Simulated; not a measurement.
# LaI2 (MoSi2 type): zero-pressure volume and bulk modulus with BLYP + D3(BJ), part 3 of 3

What volume and stiffness does BLYP + D3(BJ) give for LaI2 (MoSi2 type)?

DFT BLYP + D3(BJ), scalar-relativistic, plane waves, PAW. Earlier steps stand in the parts before.

## (9) Volume × 1.04 of the new zero

File input.yaml:

```yaml
crystal:
  lattice:
    - [-1.9901887916, 1.9901887916, 6.8086873247]
    - [1.9901887916, -1.9901887916, 6.8086873247]
    - [1.9901887916, 1.9901887916, -6.8086873247]
  atoms:
    - { symbol: La, position: [0.0, 0.0, 0.0] }
    - { symbol: I, position: [0.3590370288, 0.3590370288, 0.0] }
    - { symbol: I, position: [0.6409629712, 0.6409629712, 0.0] }
basis:
  ecutwfc: 420
  ecutrho_ratio: 4
kpoints:
  mp_grid: { grid: [8, 8, 8] }
hamiltonian:
  xc: blyp
  dispersion: d3bj
scf:
  occupations: { method: gaussian, width: 0.05 }
output:
  forces: true
  stress: true
  eigenvalues: true
relax:
  f_tol: 0.01
  max_steps: 40
  cell: { stress_tol: 0.1, fix: [volume] }
```

Run with:

```
$ dft run input.yaml --threads 4 --pin off --max-ram 6144MiB --backend cpu --events-out ev --progress --plain --runs-dir out
```

Log:

```text
Warning: RAYON_NUM_THREADS=4 ignored (pool sized by the plan → 4); use --threads N
basis.fft_grid_basis auto: the FFT boxes are laid along the combinations [[1, 0, 1], [0, 1, 1], [0, 0, 1]] of the cell's own vectors, 3.980, 3.980 and 7.367 Å long. The dense box has 27×27×50 points. Along the cell's own vectors, as sized, it would have 50×50×50, 3.43 times as many. Of the 16 symmetry operations that the crystal satisfies within crystal.symmetry.tolerance (time reversal apart; of a slab, those that keep its plane) the dense box along the cell's own vectors carries 16, and the one as laid loses 12 of those. basis.fft_grid_basis: typed keeps the cell's own vectors: state it where this run's energies or levels are differenced outside the engine with another run's, or held beside a run that keeps those vectors.
Engine: dft, aarch64-unknown-linux-gnu
Pseudopotentials: kind: paw
Pseudopotential: La, paw, valence charge 11, recommended cutoff 420 eV (normal), La.paw
Pseudopotential: I, paw, valence charge 17, recommended cutoff 420 eV (normal), I.paw
Functional definition: BLYP
  parameter beta = 0.0042
  parameter a = 0.04918
  parameter b = 0.132
  parameter c = 0.2533
  parameter d = 0.349
  exchange = b88_x(beta = beta)
  correlation = lyp_c(a = a, b = b, c = c, d = d)
Crystal: 3 atoms, lattice volume = 107.873 Å³
Basis set: ecut = 420 eV, 2155 PW (Γ), FFT grids on a1+a3, a2+a3, a3, exchange–correlation on 54×54×100 points (8 copies of the dense FFT grid, shifted against one another)
Bands: 27, of which v1, the nominal top of the filled ones, is band 23 counted from 1 (22 counted from 0)
Symmetry: 16 space group operations
Space group: I4/mmm (ITA 139), of the structure as read, at distance tolerance 4.8e-5 Å
k-points: 59 of 512
Non-local potential: La, projectors of the file, l = 0: 3, l = 1: 2, l = 2: 2, l = 3: 3
Non-local potential: I, projectors of the file, l = 0: 2, l = 1: 2, l = 2: 2, l = 3: 2
PAW form: soft (Blöchl's): semilocal exchange-correlation on the pseudo side does not see the compensation charge
PAW frozen core: La, regenerated for the run's functional, and the local potential with it (the file was generated under x = pbe(κ = 0.804, μ = 0.2195149727645171), c = pbe(β = 0.06672455060314922))
PAW frozen core: I, regenerated for the run's functional, and the local potential with it (the file was generated under x = pbe(κ = 0.804, μ = 0.2195149727645171), c = pbe(β = 0.06672455060314922))
PAW one-centre angular grid: La, 590 points (default); XC on 64 Gauss nodes
PAW one-centre angular grid: I, 590 points (default); XC on 64 Gauss nodes
Initial density: superposition of atomic densities (neutral atoms: chi_scale 0, normalization atom), corrected by the library's trained network
Initial wavefunctions: pseudopotential atomic-orbital guess
Functional: x = b88, c = lyp
SCF iter   1: F=—  HF=-21337.226932 eV  |F-HF|=—  |Δ(HF+E_count)|=         —  Δρ=6.95e-3  dr2=1.78e-1  ethr=1.77e-3  ⟨swp⟩=7.1  Hψ=6776  notcnv=0
preconditioner: auto → LDOS  [metal: Δε(μ)=0.004 eV  Ē_g=7.042 eV  σ=0.050 eV  W_gap=0.04  n_scr=24 (ndim 8)  ℏωp=14.7 eV  f_vac=0.012  D(μ)=2.39/eV (n_scr^D=12)  β→1.0]
SCF iter   2: F=—  HF=-21337.191692 eV  |F-HF|=—  |Δ(HF+E_count)|=   3.52e-2  Δρ=4.64e-3  dr2=5.58e-2  ethr=3.95e-4  ⟨swp⟩=3.8  Hψ=3459  notcnv=0  defer=13
SCF iter   3: F=—  HF=-21337.181060 eV  |F-HF|=—  |Δ(HF+E_count)|=   1.06e-2  Δρ=1.36e-3  dr2=5.55e-3  ethr=1.24e-4  ⟨swp⟩=3.8  Hψ=3307  notcnv=0  defer=13
SCF iter   4: F=—  HF=-21337.180647 eV  |F-HF|=—  |Δ(HF+E_count)|=   4.13e-4  Δρ=7.37e-4  dr2=6.79e-4  ethr=1.23e-5  ⟨swp⟩=2.0  Hψ=2948  notcnv=0  defer=13
SCF iter   5: F=—  HF=-21337.180637 eV  |F-HF|=—  |Δ(HF+E_count)|=   9.29e-6  Δρ=2.33e-4  dr2=7.32e-5  ethr=1.51e-6  ⟨swp⟩=2.0  Hψ=2913  notcnv=0  defer=13
SCF iter   6: F=—  HF=-21337.180689 eV  |F-HF|=—  |Δ(HF+E_count)|=   5.22e-5  Δρ=6.03e-5  dr2=4.54e-6  ethr=1.63e-7  ⟨swp⟩=3.0  Hψ=3292  notcnv=0  defer=13
SCF iter   7: F=—  HF=-21337.180694 eV  |F-HF|=—  |Δ(HF+E_count)|=   4.85e-6  Δρ=1.91e-5  dr2=2.44e-7  ethr=1.01e-8  ⟨swp⟩=2.0  Hψ=2326  notcnv=0  defer=13
SCF iter   8: F=-21337.180695 eV  HF=-21337.180695 eV  |F-HF|=2.04e-8  |Δ(HF+E_count)|=   6.72e-7  Δρ=4.36e-6  dr2=1.73e-8  ethr=2.22e-10  ⟨swp⟩=9.2  Hψ=7671  notcnv=0
SCF 1 converged in 8 iterations: F = -21337.180695 eV  dr2 = 1.73e-8
relax step   1: F+E_penalty+E_count = -21337.18069499 eV  Δ(F+E_penalty+E_count) = +0.000e0 eV  max|allowed force component| = 7.248e-2 eV/Å  Δτ_max = 0.0000 Å  P = -1.314 GPa  Ω = 107.873 Å³  fix = [volume]  reactions: volume -1.314 GPa  (8 SCF iters, dr2 threshold 1.00e-7 eV, accepted)
Initial density: handed on by an earlier stage of this run
Initial wavefunctions: those handed on with the density
iter 1 solved again at ethr=2.33e-6 eV; its pass at ethr=3.10e-3 eV (dr2=1.05e-3 eV) is discarded
SCF iter   1: F=—  HF=-21337.182230 eV  |F-HF|=—  |Δ(HF+E_count)|=         —  Δρ=8.57e-4  dr2=1.10e-3  ethr=2.33e-6  ⟨swp⟩=2.8  Hψ=10747  notcnv=0
preconditioner: auto → LDOS  [metal: Δε(μ)=0.017 eV  Ē_g=6.864 eV  σ=0.050 eV  W_gap=0.19  n_scr=24 (ndim 8)  ℏωp=14.7 eV  f_vac=0.020  D(μ)=2.52/eV (n_scr^D=12)  β→1.0]
SCF iter   2: F=—  HF=-21337.182458 eV  |F-HF|=—  |Δ(HF+E_count)|=   2.27e-4  Δρ=9.36e-4  dr2=1.74e-3  ethr=2.33e-6  ⟨swp⟩=3.0  Hψ=3229  notcnv=0
SCF iter   3: F=—  HF=-21337.181959 eV  |F-HF|=—  |Δ(HF+E_count)|=   4.98e-4  Δρ=1.49e-4  dr2=2.59e-5  ethr=2.33e-6  ⟨swp⟩=2.0  Hψ=2911  notcnv=0
SCF iter   4: F=—  HF=-21337.181969 eV  |F-HF|=—  |Δ(HF+E_count)|=   9.49e-6  Δρ=1.20e-5  dr2=2.22e-7  ethr=6.67e-10  ⟨swp⟩=6.7  Hψ=9174  notcnv=0
SCF iter   5: F=-21337.181969 eV  HF=-21337.181969 eV  |F-HF|=1.09e-11  |Δ(HF+E_count)|=   5.30e-8  Δρ=4.29e-6  dr2=2.08e-8  ethr=4.94e-10  ⟨swp⟩=3.1  Hψ=6205  notcnv=0
SCF 2 converged in 5 iterations: F = -21337.181969 eV  dr2 = 2.08e-8
relax step   2: F+E_penalty+E_count = -21337.18196889 eV  Δ(F+E_penalty+E_count) = -1.274e-3 eV  max|allowed force component| = 2.909e-2 eV/Å  Δτ_max = 0.0183 Å  P = -1.081 GPa  Ω = 107.873 Å³  energy of the carried Pulay correction = -2.306e-18 eV  fix = [volume]  reactions: volume -1.081 GPa  (5 SCF iters, dr2 threshold 3.00e-7 eV, accepted)
iter 1 solved again at ethr=1.37e-7 eV; its pass at ethr=3.10e-3 eV (dr2=6.15e-5 eV) is discarded
SCF iter   1: F=—  HF=-21337.182278 eV  |F-HF|=—  |Δ(HF+E_count)|=         —  Δρ=1.60e-4  dr2=6.74e-5  ethr=1.37e-7  ⟨swp⟩=3.1  Hψ=11255  notcnv=0
preconditioner: auto → LDOS  [metal: Δε(μ)=0.015 eV  Ē_g=6.865 eV  σ=0.050 eV  W_gap=0.17  n_scr=24 (ndim 8)  ℏωp=14.7 eV  f_vac=0.020  D(μ)=2.50/eV (n_scr^D=12)  β→1.0]
SCF iter   2: F=—  HF=-21337.182296 eV  |F-HF|=—  |Δ(HF+E_count)|=   1.80e-5  Δρ=1.80e-4  dr2=7.21e-5  ethr=1.37e-7  ⟨swp⟩=3.0  Hψ=3149  notcnv=0
SCF iter   3: F=—  HF=-21337.182276 eV  |F-HF|=—  |Δ(HF+E_count)|=   2.01e-5  Δρ=3.45e-5  dr2=1.53e-6  ethr=1.37e-7  ⟨swp⟩=2.0  Hψ=2923  notcnv=0
SCF iter   4: F=-21337.182275 eV  HF=-21337.182275 eV  |F-HF|=1.72e-8  |Δ(HF+E_count)|=   3.29e-7  Δρ=7.36e-6  dr2=5.80e-8  ethr=1.56e-10  ⟨swp⟩=5.1  Hψ=8613  notcnv=0
SCF 3 converged in 4 iterations: F = -21337.182275 eV  dr2 = 5.80e-8
relax step   3: F+E_penalty+E_count = -21337.18227536 eV  Δ(F+E_penalty+E_count) = -3.065e-4 eV  max|allowed force component| = 4.170e-3 eV/Å  Δτ_max = 0.0023 Å  P = -1.095 GPa  Ω = 107.873 Å³  fix = [volume]  reactions: volume -1.095 GPa  (4 SCF iters, dr2 threshold 7.04e-8 eV, accepted)
Initial wavefunctions: pseudopotential atomic-orbital guess (no wavefunctions were taken with the density)
iter 1 solved again at ethr=8.53e-8 eV; its pass at ethr=3.10e-3 eV (dr2=3.84e-5 eV) is discarded
SCF iter   1: F=—  HF=-21337.182224 eV  |F-HF|=—  |Δ(HF+E_count)|=         —  Δρ=3.33e-5  dr2=8.66e-8  ethr=8.53e-8  ⟨swp⟩=4.4  Hψ=12683  notcnv=0
preconditioner: auto → LDOS  [metal: Δε(μ)=0.015 eV  Ē_g=6.863 eV  σ=0.050 eV  W_gap=0.16  n_scr=24 (ndim 8)  ℏωp=14.7 eV  f_vac=0.020  D(μ)=2.50/eV (n_scr^D=12)  β→1.0]
SCF iter   2: F=—  HF=-21337.182274 eV  |F-HF|=—  |Δ(HF+E_count)|=   5.07e-5  Δρ=4.53e-6  dr2=2.80e-8  ethr=1.92e-10  ⟨swp⟩=2.6  Hψ=2783  notcnv=0
SCF iter   3: F=—  HF=-21337.182274 eV  |F-HF|=—  |Δ(HF+E_count)|=   9.76e-9  Δρ=2.04e-6  dr2=3.80e-9  ethr=6.22e-11  ⟨swp⟩=2.0  Hψ=2338  notcnv=0
SCF iter   4: F=—  HF=-21337.182274 eV  |F-HF|=—  |Δ(HF+E_count)|=   6.39e-8  Δρ=1.53e-6  dr2=1.05e-9  ethr=8.43e-12  ⟨swp⟩=2.0  Hψ=2335  notcnv=0
SCF iter   5: F=—  HF=-21337.182274 eV  |F-HF|=—  |Δ(HF+E_count)|=   7.12e-8  Δρ=4.36e-7  dr2=1.29e-10  ethr=2.34e-12  ⟨swp⟩=2.8  Hψ=2757  notcnv=0
SCF iter   6: F=-21337.182274 eV  HF=-21337.182274 eV  |F-HF|=1.46e-11  |Δ(HF+E_count)|=   4.58e-9  Δρ=7.41e-8  dr2=3.75e-12  ethr=1.00e-12  ⟨swp⟩=4.7  Hψ=5891  notcnv=0
SCF 4 converged in 6 iterations: F = -21337.182274 eV  dr2 = 3.75e-12
relax step   4: F+E_penalty+E_count = -21337.18227429 eV  Δ(F+E_penalty+E_count) = +1.070e-6 eV  max|allowed force component| = 4.182e-3 eV/Å  Δτ_max = 0.0000 Å  P = -1.095 GPa  Ω = 107.873 Å³  fix = [volume]  reactions: volume -1.095 GPa  stress off target by 5.09e-2 GPa on what of the cell is left free  SCF on the basis re-selected at this cell (its energy is not comparable with the rows above)  (6 SCF iters)
basis re-selected at this cell: Δ(F+E_penalty+E_count) = +1.070e-6 eV, ΔP = +0.000 GPa vs the last step (what re-selecting the basis moved, of the pressure what is left beyond the Pulay correction that the steps carried, after the strain that the cell walked since its last selection, with what the two solves' SCF thresholds leave and, on support functions, any second-order correction that the steps lacked; it is no measure of the basis error at this ecutwfc). This SCF's stress stands 5.09e-2 GPa from its target on what of the cell is left free (relax.cell.stress_tol is 1.00e-1 GPa) and its largest allowed force component is 4.18e-3 eV/Å (relax.f_tol is 1.00e-2 eV/Å): within both
SCF converged after 6 iterations
Free energy (F): -21337.182274 eV
Harris-Foulkes:  -21337.182274 eV  (|F-HF|=1.46e-11)
Internal energy: -21337.179154 eV  (E = F + TS)
E sigma→0 (E₀):  -21337.180714 eV
Entropy (-TS):   -0.003120 eV (-1.040 meV/atom)
Fermi energy:    10.479405 eV
--- Per-component energies (eV) ---
  E_band       = -726.645016
  E_kinetic    = 572.744315
  E_local      = -4113.751759  (includes V_loc(G=0)·N_el)
  E_nonlocal   = -88.450708
  E_hartree    = 2096.419932
  E_xc         = -389.599082
  E_vxc        = -397.128990  (∫ρ·V_xc dr)
  E_paw        = -15111.353333  (= ΣΔE_a)
  E_vpaw       = -892.897819  (= ΣTr[D̂ρ^β])
  E_aug_tail   = 0.000104  (compensation charges beyond the density's cutoff)
  E_ewald      = -4300.554863
  E_disp       = -2.731140  (pairwise vdW)
  E_core_change = 0.097379  (= ΣΔE_core)
  E_smearing   = -0.003120  (= −TS)
  E_closure    = 0.000000  (closes the sum)
  Σ components = -21337.182274   (vs F -21337.182274, Δ=0.00e0)
--- Forces (eV/Å), atoms counted from 1 ---
  atom   1  La     0.00000000    -0.00000000     0.00000000
  atom   2  I     -0.00000000     0.00000000    -0.00418186
  atom   3  I      0.00000000     0.00000000     0.00418186
  max |Σ_I F_I| component: 8.67e-19 eV/Å
--- Stress (GPa, compression-positive) ---
       -1.120480       0.000000      -0.000000
        0.000000      -1.120480      -0.000000
        0.000000      -0.000000      -1.044172
  P = ⅓ Tr σ = -1.0950 GPa (-10.950 kbar)
--- Band table (eV; the first three rows and the last of 59) ---
  k-point 0: bands = ["-35.5861", "-35.5859", "-35.5831", "-35.5830", "-35.5758", "-35.5758", "-35.5756", "-35.5756", "-35.5732", "-35.5718", "-23.4060", "-7.3277", "-6.8125", "-6.8125", "-4.0133", "-3.1307", "4.6864", "7.1190", "7.1190", "7.7979", "7.7979", "8.0489", "9.3736", "11.0662", "11.3166", "11.3166", "11.3380"]
  k-point 1: bands = ["-35.5862", "-35.5860", "-35.5827", "-35.5826", "-35.5758", "-35.5757", "-35.5757", "-35.5756", "-35.5731", "-35.5717", "-23.3959", "-7.2798", "-6.9312", "-6.8744", "-3.8166", "-3.1570", "4.9582", "6.6818", "7.0012", "7.0803", "7.3679", "7.9235", "10.0308", "11.2054", "11.2734", "11.2933", "11.3185"]
  k-point 2: bands = ["-35.5864", "-35.5863", "-35.5818", "-35.5818", "-35.5761", "-35.5760", "-35.5757", "-35.5756", "-35.5728", "-35.5714", "-23.3720", "-7.1787", "-7.1197", "-7.0202", "-3.4755", "-3.1628", "5.2424", "5.8757", "6.2737", "6.5787", "6.7831", "7.8837", "10.9312", "11.0919", "11.2732", "11.2857", "11.3622"]
  k-point 58: bands = ["-35.5861", "-35.5859", "-35.5831", "-35.5830", "-35.5761", "-35.5761", "-35.5752", "-35.5752", "-35.5733", "-35.5717", "-23.4059", "-7.3413", "-6.8126", "-6.8126", "-3.6861", "-3.4936", "5.8229", "6.3640", "7.3811", "7.3811", "7.5046", "7.5046", "9.3518", "10.8796", "11.0852", "11.3087", "11.3087"]
--- Relaxed structure (3 steps of the walk, 3 accepted, 1 SCFs on fresh bases) ---
  F+E_penalty+E_count = -21337.18227429 eV   max|allowed force component| = 4.182e-3 eV/Å   (the final SCF, on the basis selected at the relaxed cell)
  cell:  # Å, volume = 107.8728 Å³
    - [-1.985014498259976, 1.985014498259976, 6.8442296971406]
    - [1.985014498259976, -1.985014498259976, 6.8442296971406]
    - [1.985014498259976, 1.985014498259976, -6.8442296971406]
  atoms:
    - { symbol: La, position: [2.12317415635037e-20, 2.1231741563503746e-20, 2.8224938733643694e-35] }
    - { symbol: I, position: [0.36021189942485826, 0.36021189942485826, -1.2600419077519504e-35] }
    - { symbol: I, position: [0.6397881005751418, 0.6397881005751418, -1.562451965612418e-35] }
```

Run time: 11 s. Hardware: 4 threads of Arm Neoverse V2, shared host; peak memory 0.52 GiB.

Step by step:

```csv
step,energy from step 1 (meV/atom),largest force component (eV/Å),pressure (GPa),volume (Å³/atom)
1,0.0,0.072,-1.31,35.958
2,-0.4,0.029,-1.08,35.958
3,-0.5,0.004,-1.10,35.958
4,-0.5,0.004,-1.10,35.958
```

Step 1 is the start. Step 4 repeats the geometry before it on a plane-wave basis chosen anew for the final cell, which leaves the energy as it was. The run keeps the 16 symmetry operations that it found, so it can't reach a distortion that breaks them.

Result: volume 35.958 Å³/atom, pressure -1.10 GPa, metallic.

## (10) Energy and pressure against volume

Energies have the smearing extrapolated to zero and count from the lowest point.

```csv
volume (Å³/atom),energy (meV/atom),pressure (GPa)
33.192,5.69,1.41
33.883,1.32,0.65
34.575,0.00,-0.02
35.266,1.37,-0.61
35.958,5.03,-1.10
```

volume (Å³/atom), energy (meV/atom) and a bar:
```
    33.19        5.7 ##############################
    33.88        1.3 #######
    34.57        0.0 
    35.27        1.4 #######
    35.96        5.0 ###########################
```

## (11) Results

What follows sums up all 3 parts.

```
         quantity           value
               V0  34.551 Å³/atom
               B0          31 GPa
  gap on the mesh    none (metal)
dispersion energy   -951 meV/atom
      time in all            88 s
```

In words: BLYP + D3(BJ) puts the minimum at 34.55 Å³/atom, -3.5 % from the cell given, which stood at 1.3 GPa under PBE, with a bulk modulus of 31 GPa. The PAW datasets were made for PBE. Spin polarisation wasn't allowed in this run.
